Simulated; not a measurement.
This log comes from an electronic-structure code, run on an ordered 8-atom cell of AlGaP2 on the zincblende lattice (P-4m2). Cell and atoms come from a relaxation with r2SCAN.

Structure:
```xyz
8
Lattice="3.8673 0.0000 0.0000 0.0000 3.8673 0.0000 0.0000 0.0000 10.9182" Properties=species:S:1:pos:R:3 pbc="T T T"
Al    1.9337    0.0000    9.5475
P     1.9337    1.9337    0.0000
Al    0.0000    1.9337    1.3707
P     0.0000    0.0000    2.7358
Ga    1.9337    0.0000    4.1007
P     1.9337    1.9337    5.4591
Ga    0.0000    1.9337    6.8175
P     0.0000    0.0000    8.1824
```

Abridged output:
```
scf.n_extra_bands = 12 over 52 filled bands (N_el = 52.0): the run solves 64 bands
Pseudopotential: Al, paw_fr, valence charge 3, recommended cutoff 420 eV (normal)
Pseudopotential: P, paw_fr, valence charge 5, recommended cutoff 420 eV (normal)
Pseudopotential: Ga, paw_fr, valence charge 13, recommended cutoff 420 eV (normal)
Functional definition: PBE
Crystal: 8 atoms, lattice volume = 163.296 Å³
Basis set: ecut = 420 eV, 3245 PW (Γ)
Bands: 64, of which v1, the nominal top of the filled ones, is band 52 counted from 1 (51 counted from 0)
Symmetry: 8 space group operations + 8 with time reversal
Magnetic group: BNS 115.284 (UNI 944)
k-points: 20 of 72
SCF 1 converged in 9 iterations: F = -11668.133881 eV  dr2 = 1.49e-8
SCF converged after 9 iterations
Free energy (F): -11668.133881 eV
Fermi energy:    6.029475 eV
--- Forces (eV/Å), atoms counted from 1 ---
  atom   1  Al      0.00000      0.00000      0.01289
  atom   2  P       0.00000      0.00000      0.00000
  atom   3  Al      0.00000      0.00000    -0.01289
  atom   4  P       0.00000      0.00000    -0.07234
  atom   5  Ga      0.00000      0.00000    -0.01139
  atom   6  P       0.00000      0.00000      0.00000
  atom   7  Ga      0.00000      0.00000      0.01139
  atom   8  P       0.00000      0.00000      0.07234
--- Stress (GPa, compression-positive) ---
        1.898667       0.000000       0.000000
        0.000000       1.898667       0.000000
        0.000000       0.000000       1.879285
  P = ⅓ Tr σ = 1.8922 GPa (18.922 kbar)
--- Band table (eV; the first three rows and the last of 20) ---
  k-point 0: bands = […, 4.5322, 4.5322, 5.9552, 5.9552, 6.0267, 6.0267, 6.0295, 6.0295, 7.5974, 7.5974, 8.0575, 8.0575, 8.2106, 8.2106, …]
  k-point 1: bands = […, 5.2985, 5.2985, 5.3201, 5.3201, 5.5585, 5.5585, 5.5963, 5.5963, 7.6684, 7.6684, 8.0046, 8.0046, 8.5671, 8.5671, …]
  k-point 2: bands = […, 4.6322, 4.6450, 4.6684, 4.6718, 5.4375, 5.4468, 5.9233, 5.9251, 8.0128, 8.0138, 8.8923, 8.8926, 9.0323, 9.0352, …]
  k-point 19: bands = […, 3.1625, 3.1625, 3.2154, 3.2154, 3.2509, 3.2509, 3.2944, 3.2944, 8.4015, 8.4015, 8.6670, 8.6670, 8.7694, 8.7694, …]
```

Levels at the listed points, from bands.tsv (eV from the Fermi energy, bands near the gap, counted from 0):
```tsv
# k_distance	band_42	band_43	band_44	band_45	band_46	band_47	band_48	band_49	band_50	band_51	band_52	band_53	band_54	band_55	band_56	band_57	band_58	band_59
# fermi_ev = 6.029475
# [0, 0, 0] at k_distance = 0.000000
# [0, 0.5, 0] at k_distance = 0.812341
# [0.5, 0.5, 0] at k_distance = 1.624681
# [0, 0, 0.5] at k_distance = 2.808991
# [0, 0.5, 0.5] at k_distance = 3.621331
# [0.5, 0.5, 0.5] at k_distance = 4.433672
# levels_relative_to = fermi_ev
0.000	-1.506	-1.506	-1.497	-1.497	-0.074	-0.074	-0.003	-0.003	0.000	0.000	1.568	1.568	2.028	2.028	2.181	2.181	2.563	2.563
0.812	-1.057	-1.057	-0.986	-0.986	-0.982	-0.982	-0.929	-0.929	-0.926	-0.926	2.116	2.116	2.151	2.151	3.483	3.483	3.496	3.496
1.625	-3.108	-3.108	-2.401	-2.401	-2.399	-2.399	-2.398	-2.398	-2.397	-2.397	1.554	1.554	1.598	1.598	2.097	2.097	2.098	2.098
2.809	-1.114	-1.114	-0.731	-0.731	-0.709	-0.709	-0.471	-0.471	-0.433	-0.433	1.639	1.639	1.975	1.975	2.538	2.538	2.578	2.578
3.621	-1.860	-1.860	-1.063	-1.063	-1.037	-1.037	-0.977	-0.977	-0.970	-0.970	2.737	2.737	2.802	2.802	3.337	3.337	3.369	3.369
4.434	-2.868	-2.868	-2.867	-2.867	-2.814	-2.814	-2.779	-2.779	-2.735	-2.735	2.372	2.372	2.638	2.638	2.740	2.740	2.972	2.972
```
In order the rows are Γ, X, M, Z, R, A.

Task: Write the input file that gave this output.

Result:
```yaml
crystal:
  # lattice and atoms as above
kpoints:
  mp_grid: { grid: [6, 6, 2] }
  band_path:
    path:
      - [0.0, 0.0, 0.0]
      - [0.0, 0.5, 0.0]
      - [0.5, 0.5, 0.0]
      - [0.0, 0.0, 0.5]
      - [0.0, 0.5, 0.5]
      - [0.5, 0.5, 0.5]
    npoints: 1
hamiltonian:
  xc: pbe
scf:
  occupations: { method: fixed }
  n_extra_bands: 12
magnetization:
  noncollinear: true
  spin_orbit: true
output:
  forces: true
  stress: true
  eigenvalues: true
```
A single point prints forces and stress when the output block asks for them. Each band holds one electron and the count is doubled, so the run is non-collinear with spin-orbit coupling. Keys that aren't typed take their defaults; thresholds and the kind of smearing can't be read off these lines.

Wall time 14 s on 1 × NVIDIA H100 80GB HBM3 with 2 threads of AMD EPYC 7R13 Processor (Zen 3), on a shared host, load about 0.8 per core; peak host memory 1.2 GiB.

These are computed values for a non-magnetic cell that may be hypothetical; none is a measurement.
